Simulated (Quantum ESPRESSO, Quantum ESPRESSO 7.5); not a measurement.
**ZnS/Si(110) interfaces: a series in the in-plane cubic lattice constant**

What law, if any, do the results for ZnS/Si(110) interfaces follow against the in-plane cubic lattice constant?

Program: Quantum ESPRESSO 7.5. Level of theory: plane-wave DFT, PBE, GBRV ultrasoft pseudopotentials. Results are calculated unless marked as measured.

**1. The starting structure**

It takes space group Imm2 (No. 44, orthorhombic). Conventional cell: a = 3.825 Å, b = 3.878 Å, c = 5.410 Å, α = 90.00°, β = 90.00°, γ = 90.00°. Nearest to Zn lie 4 S at 2.34 to 2.36 Å. S has 4 Zn at 2.34 to 2.36 Å nearest. Farther neighbours and most contacts between anions are not listed.

Set-up: Each bulk cell keeps the common in-plane lattice and relaxes along the normal and in its atoms; the superlattice is stacked from these relaxed cells and held, so that both halves are the crystals whose edges are computed. Edges are hung on the mean electrostatic potential over one period in the middle of each half. Fermi-Dirac smearing of 0.002 Ry; edges are taken by band count, which loses its meaning where this level closes a crystal's gap.

Members 5.439, 5.453, 5.467 and 5.481 took the same steps and show in the table alone.

**2. Variable-cell relaxation, 5.41 Å**

What the set-up leaves free in this member is relaxed.

Input file m0.first.relax.in:

```
&control
  prefix = 'm0.first.relax'
  outdir = './out'
  pseudo_dir = './pseudo'
  nstep = 70
  forc_conv_thr = 0.0004
  calculation = 'vc-relax'
/
&system
  ibrav = 0
  nat = 4
  ntyp = 2
  ecutwfc = 48
  ecutrho = 240
  occupations = 'smearing'
  smearing = 'fd'
  degauss = 0.002
/
&electrons
  conv_thr = 1e-09
  mixing_beta = 0.4
  electron_maxstep = 120
/
&ions
/
&cell
  cell_dofree = 'z'
  press_conv_thr = 0.4
/
ATOMIC_SPECIES
  Zn  65.3800  zn_pbe_v1.uspp.F.UPF
  S   32.0600  s_pbe_v1.4.uspp.F.UPF
CELL_PARAMETERS angstrom
  5.41000000000000 0.00000000000000 0.00000000000000
  0.00000000000000 3.82544768621922 0.00000000000000
  0.00000000000000 0.00000000000000 3.87823886428905
ATOMIC_POSITIONS crystal
  Zn  0.000000000000 0.000000000000 0.000000000000
  S   0.250000000000 0.500000000000 0.000000000000
  Zn  0.500000000000 0.500000000000 0.500000000000
  S   0.750000000000 0.000000000000 0.500000000000
K_POINTS automatic
  3 4 4 0 0 0
```

Run with:

```
OMP_NUM_THREADS=1 mpirun -n 4 pw.x -nk 2 -in m0.first.relax.in > m0.first.relax.out
```

Output:

```text
Program PWSCF v.7.5 starts
[citation notice left out]

     Parallel version (MPI & OpenMP), running on       4 processor cores
     Number of MPI processes:                 4
     Threads/MPI process:                     1

     MPI processes distributed on     1 nodes
[...]
Current dimensions of program PWSCF are:
     Max number of different atomic species (ntypx) = 10
     Max number of k-points (npk) =  40000
     Max angular momentum in pseudopotentials (lmaxx) =  4
     Found identity + ( -0.5000 -0.5000 -0.5000) symmetry
     This is a supercell, fractional translations are disabled
     Message from routine setup:
     using ibrav=0 with symmetry is DISCOURAGED, use correct ibrav instead

     K-points division:     npool     =       2
     R & G space division:  proc/nbgrp/npool/nimage =       2
     Subspace diagonalization in iterative solution of the eigenvalue problem:
     a serial algorithm will be used

     Parallelization info
     --------------------
     sticks:   dense  smooth     PW     G-vecs:    dense   smooth      PW
     Min         704     561    166                17018    12179    1990
     Max         705     562    167                17019    12180    1991
     Sum        1409    1123    333                34037    24359    3981

     Using Slab Decomposition

     bravais-lattice index     =            0
     lattice parameter (alat)  =      10.2234  a.u.
     unit-cell volume          =     541.6399 (a.u.)^3
     number of atoms/cell      =            4
     number of atomic types    =            2
     number of electrons       =        52.00
     number of Kohn-Sham states=           31
     kinetic-energy cutoff     =      48.0000  Ry
     charge density cutoff     =     240.0000  Ry
     scf convergence threshold =      1.0E-09
     mixing beta               =       0.4000
     number of iterations used =            8  plain     mixing
     energy convergence thresh.=      1.0E-04
     force convergence thresh. =      4.0E-04
     press convergence thresh. =      4.0E-01
     Exchange-correlation=  SLA  PW   PBX  PBC
                           (   1   4   3   4   0   0   0)
     nstep                     =           70

     celldm(1)=  10.223418  celldm(2)=   0.000000  celldm(3)=   0.000000
     celldm(4)=   0.000000  celldm(5)=   0.000000  celldm(6)=   0.000000

     crystal axes: (cart. coord. in units of alat)
               a(1) = (   1.000000   0.000000   0.000000 )
               a(2) = (   0.000000   0.707107   0.000000 )
               a(3) = (   0.000000   0.000000   0.716865 )

     reciprocal axes: (cart. coord. in units 2 pi/alat)
               b(1) = (  1.000000  0.000000  0.000000 )
               b(2) = (  0.000000  1.414214  0.000000 )
               b(3) = (  0.000000  0.000000  1.394963 )

     PseudoPot. # 1 for Zn read from file:
     ./pseudo/zn_pbe_v1.uspp.F.UPF
     Pseudo is Ultrasoft, Zval = 20.0
     Generated by new atomic code, or converted to UPF format
     Using radial grid of  943 points,  6 beta functions with:
                l(1) =   0
                l(2) =   0
                l(3) =   1
                l(4) =   1
                l(5) =   2
                l(6) =   2
     Q(r) pseudized with  8 coefficients,  rinner =    1.100   1.100   1.100
                                                       1.100   1.100

     PseudoPot. # 2 for S  read from file:
     ./pseudo/s_pbe_v1.4.uspp.F.UPF
     Pseudo is Ultrasoft + core correction, Zval =  6.0
     Generated by new atomic code, or converted to UPF format
     Using radial grid of  907 points,  6 beta functions with:
                l(1) =   0
                l(2) =   0
                l(3) =   1
                l(4) =   1
                l(5) =   2
                l(6) =   2
     Q(r) pseudized with  8 coefficients,  rinner =    1.300   1.300   1.300
                                                       1.300   1.300

     atomic species   valence    mass     pseudopotential
     Zn               20.00    65.38000     Zn( 1.00)
     S                 6.00    32.06000     S ( 1.00)

      4 Sym. Ops. (no inversion) found

   Cartesian axes

     site n.     atom                  positions (alat units)
         1        Zn     tau(   1) = (   0.0000000   0.0000000   0.0000000  )
         2        S      tau(   2) = (   0.2500000   0.3535534   0.0000000  )
         3        Zn     tau(   3) = (   0.5000000   0.3535534   0.3584324  )
         4        S      tau(   4) = (   0.7500000   0.0000000   0.3584324  )

     number of k points=    18  Fermi-Dirac smearing, width (Ry)=  0.0020
                       cart. coord. in units 2pi/alat
        k(    1) = (   0.0000000   0.0000000   0.0000000), wk =   0.0416667
        k(    2) = (   0.0000000   0.0000000   0.3487408), wk =   0.0833333
        k(    3) = (   0.0000000   0.0000000  -0.6974815), wk =   0.0416667
        k(    4) = (   0.0000000   0.3535534   0.0000000), wk =   0.0833333
        k(    5) = (   0.0000000   0.3535534   0.3487408), wk =   0.1666667
        k(    6) = (   0.0000000   0.3535534  -0.6974815), wk =   0.0833333
        k(    7) = (   0.0000000  -0.7071068   0.0000000), wk =   0.0416667
        k(    8) = (   0.0000000  -0.7071068   0.3487408), wk =   0.0833333
        k(    9) = (   0.0000000  -0.7071068  -0.6974815), wk =   0.0416667
        k(   10) = (   0.3333333   0.0000000   0.0000000), wk =   0.0833333
[...]
k(   18) = (   0.3333333  -0.7071068  -0.6974815), wk =   0.0833333

     Dense  grid:    34037 G-vectors     FFT dimensions: (  54,  36,  40)

     Smooth grid:    24359 G-vectors     FFT dimensions: (  45,  32,  36)

     Estimated max dynamical RAM per process >      50.23 MB

     Estimated total dynamical RAM >     192.62 MB

     Initial potential from superposition of free atoms

     starting charge      51.9996, renormalised to      52.0000
     Starting wfcs are   34 randomized atomic wfcs

     total cpu time spent up to now is        0.8 secs

     per-process dynamical memory:    44.9 Mb

     Self-consistent Calculation

     iteration #  1     ecut=    48.00 Ry     beta= 0.40
     Davidson diagonalization with overlap
     ethr =  1.00E-02,  avg # of iterations =  4.7

     Threshold (ethr) on eigenvalues was too large:
     Diagonalizing with lowered threshold

     Davidson diagonalization with overlap
     ethr =  4.07E-04,  avg # of iterations =  2.0

     total cpu time spent up to now is        2.1 secs

     total energy              =    -971.49808682 Ry
     estimated scf accuracy    <       0.21042561 Ry

[...]
ethr =  1.00E-06,  avg # of iterations =  4.0

     Threshold (ethr) on eigenvalues was too large:
     Diagonalizing with lowered threshold

     Davidson diagonalization with overlap
     ethr =  1.48E-09,  avg # of iterations =  5.4

     total cpu time spent up to now is       17.1 secs

     total energy              =    -971.54096609 Ry
     estimated scf accuracy    <       0.00000123 Ry

[...]
iteration #  7     ecut=    48.00 Ry     beta= 0.40
[...]
End of self-consistent calculation

[...]
the Fermi energy is     7.5406 ev

!    total energy              =    -971.54096616 Ry
     estimated scf accuracy    <          1.6E-12 Ry
     smearing contrib. (-TS)   =      -0.00000000 Ry
     internal energy E=F+TS    =    -971.54096616 Ry

     The total energy is F=E-TS. E is the sum of the following terms:
     one-electron contribution =    -913.03290379 Ry
     hartree contribution      =     470.00698051 Ry
     xc contribution           =    -101.38313725 Ry
     ewald contribution        =    -427.13190563 Ry

     convergence has been achieved in   7 iterations

     Forces acting on atoms (cartesian axes, Ry/au):

     atom    1 type  1   force =    -0.00092049    0.00000000    0.00000000
     atom    2 type  2   force =     0.00092054    0.00000000    0.00000000
     atom    3 type  1   force =    -0.00092073    0.00000000    0.00000000
     atom    4 type  2   force =     0.00092069    0.00000000    0.00000000

     Total force =     0.001841     Total SCF correction =     0.000004

     Computing stress (Cartesian axis) and pressure

          total   stress  (Ry/bohr**3)                   (kbar)     P=        3.59
   0.00002178   0.00000000   0.00000000            3.20        0.00        0.00
   0.00000000   0.00006681   0.00000000            0.00        9.83        0.00
   0.00000000   0.00000000  -0.00001541            0.00        0.00       -2.27

     Energy error            =      3.6E-05 Ry
     Gradient error          =      9.2E-04 Ry/Bohr
     Cell gradient error     =      2.3E+00 kbar

     number of scf cycles    =   3
     number of bfgs steps    =   2

     enthalpy           old  =    -971.5409304331 Ry
     enthalpy           new  =    -971.5409661558 Ry

     CASE: enthalpy          _new < enthalpy          _old

     new trust radius        =       0.0055465887 bohr
     new conv_thr            =            1.0E-11 Ry

     new unit-cell volume =    539.57818 a.u.^3 (    79.95724 Ang^3 )
     density =      4.04724 g/cm^3

CELL_PARAMETERS (angstrom)
   5.410000000   0.000000000   0.000000000
   0.000000000   3.825447686   0.000000000
   0.000000000   0.000000000   3.863476232

ATOMIC_POSITIONS (crystal)
Zn              -0.0008467619        0.0000000000        0.0000000000
S                0.2508467505        0.5000000000        0.0000000000
Zn               0.4991533025        0.5000000000        0.5000000000
S                0.7508467088        0.0000000000        0.5000000000

[...]
NEW-OLD atomic charge density approx. for the potential
     New effective cutoffs (rho, wfc):  241.62   48.32

     total cpu time spent up to now is       22.0 secs

     per-process dynamical memory:    58.0 Mb

[...]
!    total energy              =    -971.54097654 Ry
[...]
Total force =     0.000107     Total SCF correction =     0.000007
[...]
Self-consistent Calculation

     iteration #  1     ecut=    48.00 Ry     beta= 0.40
     Davidson diagonalization with overlap
     c_bands:  1 eigenvalues not converged
     ethr =  1.00E-06,  avg # of iterations = 17.6

     total cpu time spent up to now is       31.6 secs

     total energy              =    -971.49835088 Ry
     estimated scf accuracy    <       0.21275674 Ry

[...]
iteration # 13     ecut=    48.00 Ry     beta= 0.40
[...]
End of self-consistent calculation

          k = 0.0000 0.0000 0.0000 (  2989 PWs)   bands (ev):

  -118.2811-118.2811 -72.4525 -72.4519 -72.4499 -72.4496 -72.4495 -72.4492
    -6.4792  -5.2620   0.2688   0.2805   0.2858   0.2861   0.6128   0.6188
     0.7678   0.7680   0.8415   0.9839   2.0810   4.3316   4.4324   6.5447
     6.5838   6.5945   8.6175   9.9789  10.6203  12.8848  12.9514

          k = 0.0000 0.0000 0.3501 (  3030 PWs)   bands (ev):

  -118.2811-118.2811 -72.4524 -72.4521 -72.4498 -72.4497 -72.4497 -72.4496
    -6.1928  -5.2921   0.2940   0.3301   0.3474   0.3724   0.5547   0.6642
     0.7540   0.7777   0.8037   1.1016   2.0195   3.5061   4.5860   4.8326
     5.7337   6.3928  10.2504  10.7571  12.3850  12.6691  13.4338

          k = 0.0000 0.0000-0.7001 (  3040 PWs)   bands (ev):

  -118.2811-118.2811 -72.4523 -72.4523 -72.4498 -72.4498 -72.4497 -72.4497
    -5.6076  -5.6076   0.4081   0.4081   0.4350   0.4350   0.5668   0.5668
     0.7560   0.7560   0.8184   0.8184   2.6596   2.6596   4.1137   4.1137
     5.7066   5.7066  11.4028  11.4028  13.2128  13.2128  13.8758

          k = 0.0000 0.3536 0.0000 (  3022 PWs)   bands (ev):

  -118.2811-118.2811 -72.4523 -72.4521 -72.4499 -72.4499 -72.4496 -72.4494
    -6.1851  -5.2827   0.2950   0.3269   0.3495   0.3693   0.5586   0.6666
     0.7521   0.7792   0.8018   1.1091   2.0274   3.5482   4.6165   4.7448
     5.7599   6.3425  10.1893  10.6118  12.5565  12.6631  13.3317

          k = 0.0000 0.3536 0.3501 (  3023 PWs)   bands (ev):

  -118.2811-118.2811 -72.4523 -72.4521 -72.4499 -72.4498 -72.4497 -72.4495
    -5.9293  -5.2604   0.2412   0.4179   0.4251   0.4292   0.5557   0.7121
     0.7295   0.7313   0.8038   1.1544   2.0483   3.8799   3.9167   4.0132
     5.3636   5.3766  11.0225  11.1404  12.2488  12.5304  14.3692

          k = 0.0000 0.3536-0.7001 (  3038 PWs)   bands (ev):

  -118.2811-118.2811 -72.4522 -72.4522 -72.4499 -72.4499 -72.4497 -72.4497
    -5.4462  -5.4462   0.3352   0.3352   0.5150   0.5150   0.5868   0.5868
     0.8120   0.8120   0.8622   0.8622   2.5310   2.5310   4.2671   4.2671
     4.7098   4.7098  11.1968  11.1968  11.5519  11.5519  14.5977

[...]
the Fermi energy is     7.5685 ev

!    total energy              =    -971.54092034 Ry
     estimated scf accuracy    <          6.0E-12 Ry
     smearing contrib. (-TS)   =      -0.00000000 Ry
     internal energy E=F+TS    =    -971.54092034 Ry

     The total energy is F=E-TS. E is the sum of the following terms:
     one-electron contribution =    -912.73532383 Ry
     hartree contribution      =     469.88409852 Ry
     xc contribution           =    -101.38506905 Ry
     ewald contribution        =    -427.30462598 Ry

     convergence has been achieved in  13 iterations

     Forces acting on atoms (cartesian axes, Ry/au):

     atom    1 type  1   force =    -0.00005391    0.00000000    0.00000000
     atom    2 type  2   force =     0.00005406    0.00000000    0.00000000
     atom    3 type  1   force =    -0.00005431    0.00000000    0.00000000
     atom    4 type  2   force =     0.00005417    0.00000000    0.00000000

     Total force =     0.000108     Total SCF correction =     0.000001

     Computing stress (Cartesian axis) and pressure

          total   stress  (Ry/bohr**3)                   (kbar)     P=        4.36
   0.00002592   0.00000000   0.00000000            3.81        0.00        0.00
   0.00000000   0.00006319   0.00000000            0.00        9.30        0.00
   0.00000000   0.00000000  -0.00000028            0.00        0.00       -0.04

[...]
=------------------------------------------------------------------------------=
   JOB DONE.
=------------------------------------------------------------------------------=
```

It took 41 s on 4 MPI ranks of Arm Neoverse V1, shared host; peak memory 0.35 GiB; 2.8 min of CPU time.

The steps of the relaxation:

```tsv
step	energy less that of the first step (eV)	largest force (eV/Å)	volume (Å³)
1	0.0000	0.0701	80.26
2	-0.0007	0.0495	80.16
3	-0.0012	0.0237	80.05
4	-0.0013	0.0014	79.96
5	-0.0006	0.0014	79.96
```

```tsv
cell as run	before	after	change
a (Å)	5.410	5.410	+0.0 %
b (Å)	3.825	3.825	-0.0 %
c (Å)	3.878	3.863	-0.4 %
volume (Å³/atom)	20.07	19.99	-0.4 %
```

Final coordinates:

```xyz
4
Lattice="5.4100 0.0000 0.0000 0.0000 3.8254 0.0000 0.0000 0.0000 3.8635" Properties=species:S:1:pos:R:3 pbc="T T T"
Zn   -0.0046    0.0000    0.0000
S     1.3571    1.9127    0.0000
Zn    2.7004    1.9127    1.9317
S     4.0621    0.0000    1.9317
```

 The last row is no step: it is a fresh SCF in the final cell with a new plane-wave basis, +1 meV from the row before.

This step gave:

```
free energy  : -13218.4876 eV
Fermi energy : 7.569 eV
```

[end of part 1 of 10]

[Logs are printed without paths, hosts, clocks, repeated set-up lines and the standing remarks that a program may print on its own settings, such as how far it seeks lower states.]

[Hosts, paths, dates, database ids (printed as entryN), source tags and the programs' standing remarks are cut or masked in the printed files.]

[Maps of the electrostatic potential energy from the unnamed code leave out the sawtooth potential of an applied field or a dipole correction, so their vacuum need not be flat; planar profiles and work functions include it.]
